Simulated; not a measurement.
## rocksalt-structured HgS

The computed numbers are results of PBE, scalar-relativistic (no spin polarisation) in a plane-wave PAW code at 420 eV, 10×10×10 k-mesh, Gaussian smearing of 0.05 eV; PAW files: the program's generated set soft_2.

```
Hg S
1.0
     0.00000    2.78420    2.78420
     2.78420    0.00000    2.78420
     2.78420    2.78420    0.00000
Hg S
1 1
Direct
  0.50000 0.50000 0.50000
  0.00000 0.00000 0.00000
```

This is a trial structure; measured cells of the compound in the Crystallography Open Database are in space groups P3221, F-43m.

The cell is relaxed to zero pressure at this level.

Path: Γ–X–U | K–Γ–L–W–X, with Γ = (0.000, 0.000, 0.000), X = (0.500, 0.000, 0.500), U = (0.625, 0.250, 0.625), K = (0.375, 0.375, 0.750), L = (0.500, 0.500, 0.500), W = (0.500, 0.250, 0.750) in reciprocal vectors of the calculation's cell.

Q: Is it a metal or an insulator, and if it has a gap, where are the band edges on this path?

A: A metal: bands cross the Fermi level.

Bands as a text map, energy in eV from the Fermi level (dashes), each leg drawn with the same width:
```
  3.71 |                                 *              
  3.43 |                  *                             
  3.14 |                   *         **** *             
  2.86 |                            *                   
  2.57 |                 *                 *            
  2.29 |                                    ****        
  2.00 |   *                *      *            *       
  1.71 |                                         *      
  1.43 |  *             *         *                     
  1.14 |    *                                     *     
  0.86 |              **     *                          
  0.57 |                                                
  0.29 | *           *           *                 *    
  0.00 |------------*-----**---------*****--------------
 -0.29 |     *     *                *    *          *   
 -0.57 |                 *  * * *  *      *             
 -0.86 |*         *          * *  *                     
 -1.14 |*        *      *     ****        **         *  
 -1.43 | **   * *     **    **                          
 -1.71 |   *   *     *        * *          **         **
 -2.00 | *  *      **      *                            
 -2.29 |     **  **       *                 **          
 -2.57 |  *    **                *                 *****
 -2.86 |         *       *   *               *   **  *  
 -3.14 |   **     *                           ***   *   
 -3.43 |     *     *    *   *     *             * **    
 -3.71 |            ****                      *****     
 -4.00 |      *    *****   *       *               *    
        Γ      X      UK       Γ       L       W       X
```

These numbers lack spin–orbit coupling.

The PBE single point behind this (2 atoms in its input) needed 7.7 s of wall time on 2 threads of Arm Neoverse V2, with a peak memory of 0.33 GiB. The command was `dft run input.yaml --threads 2 --pin off --max-ram 2662MiB --backend cpu --events-out ev --progress --plain --runs-dir out`. The host was shared with other jobs. The program was a development build.
